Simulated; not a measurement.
**Notes on Tl**

```
Tl
1.0
     3.28955    2.97446    0.01582
     3.29618   -2.98169    0.04703
     1.10354    0.01456   -3.03474
Tl
2
Direct
  0.24709 0.29028 0.81347
  0.67612 0.69790 0.25598
```

The numbers come from plane-wave PAW DFT: PBEsol, spin-orbit coupling, 420 eV, 4×4×6 Γ-centred k points, methfessel-paxton occupations (width 0.2226 eV). Nothing was relaxed.

The state carries no moments; the state need not be the lowest.

- Electronic structure: It is a metal, with about 0.97 states/eV a cell as the mean within 0.25 eV of the Fermi level, mostly Tl p (87 %).
- Stress: The pressure is 1.7 GPa (compression positive), so with the atoms held at these fractions the cell would first expand; the forces are large, so a full relaxation may end otherwise. The principal stresses -1.6, -0.5, 7.4 GPa differ, so its shape would change too.
- Forces: The largest is on Tl1 (and as large on other atoms): 1.57 eV/Å, components (-1.32, 0.10, -0.84). It makes 172° with the line to a nearest neighbour, Tl2 at 2.74 Å, pointing away from it.

Origin: a known structure type with other elements, at an estimated volume, so it need not be a known compound. Caveats: the k mesh is coarse if the cell is a metal; atoms or cell far from equilibrium; wide smearing.

Time and hardware: the run behind this (2 atoms in its input) needed 21 s of wall time on 2 threads (processor not recorded). The program was a development build.
